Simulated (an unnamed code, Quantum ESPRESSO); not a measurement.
This is a calculation of ZrB for Quantum ESPRESSO 7.5. The cell comes from a database or a generator and needn't be the stable form of this composition.

Contents of pw.in:

```
&CONTROL
  calculation = 'scf'
  prefix = 'pwscf'
  outdir = './tmp'
  pseudo_dir = './pseudo'
  tprnfor = .true.
  tstress = .true.
  disk_io = 'nowf'
/
&SYSTEM
  ibrav = 0
  nat = 2
  ntyp = 2
  ecutwfc = 55
  ecutrho = 440
  nbnd = 13
  occupations = 'smearing'
  smearing = 'fd'
  degauss = 0.00367493
/
&ELECTRONS
  conv_thr = 4d-10
  electron_maxstep = 120
  mixing_beta = 0.5
/
ATOMIC_SPECIES
Zr    91.2240 Zr_pbe_v1.uspp.F.UPF
B     10.8100 b_pbe_v1.4.uspp.F.UPF
CELL_PARAMETERS angstrom
   3.3062878900    0.0000000000    0.0000000000
   0.0000000000    3.3548418900    0.0000000000
   0.0000000000    0.0000000000    2.9433425900
ATOMIC_POSITIONS crystal
Zr     0.0000000000    0.5000000000    0.1430201400
B      0.5000000000    0.0000000000    0.7684669200
K_POINTS automatic
8 8 9 0 0 0
```

Potentials or basis: SSSP 1.3 efficiency PBE.

Run with:

```console
$ OMP_NUM_THREADS=1 pw.x -in pw.in > pw.out
```

**Question.** What does the same run look like in the unnamed code? Potentials or basis there: unnamed-code PAW (earlier soft set), cutoff 420 eV.

**Answer.** As run (cutoffs and basis follow the program's own potentials, and thresholds, step limits or extra output files can differ):

The input input.yaml:

```yaml
crystal:
  lattice:
    - [3.30628789, 0.0, 0.0]
    - [0.0, 3.35484189, 0.0]
    - [0.0, 0.0, 2.94334259]
  atoms:
    - { symbol: Zr, position: [0.0, 0.5, 0.14302014] }
    - { symbol: B, position: [0.5, 0.0, 0.76846692] }
hamiltonian:
  xc: pbe
  pseudopotentials: { kind: paw, paw: { folder: soft_1 } }
kpoints:
  mp_grid: { grid: [8, 8, 9] }
scf:
  occupations: { method: fermi_dirac, width: 0.05 }
output:
  forces: true
  stress: true
  eigenvalues: true
```

Potentials or basis: unnamed-code PAW soft_1.

Command:

```console
$ dft run input.yaml --threads 1 --pin off --max-ram 3584MiB --backend cpu --events-out ev --progress --plain --runs-dir out
```

Both were run:

|  | Quantum ESPRESSO | unnamed code |
| --- | --- | --- |
| Pressure | -16.2 GPa | -16.1 GPa |
| Largest force | 0.202 eV/Å | 0.204 eV/Å |

The unnamed code's pressure holds a Pulay term of +0.04 GPa for its cutoff of 420 eV, which the other run lacks.

Where the unnamed code's input types no cutoff or centring, it takes its own default and a Γ-centred mesh.

The cell lies far from this level's equilibrium.

Pressure is positive in compression.

Wall times with 2 atoms in the input: PBE single point in the unnamed code, 3.5 s on one thread of Intel Xeon at 2.3 GHz. Each time covers all that its run computed. The hosts were shared, so the times are rough. The unnamed code was a development build.
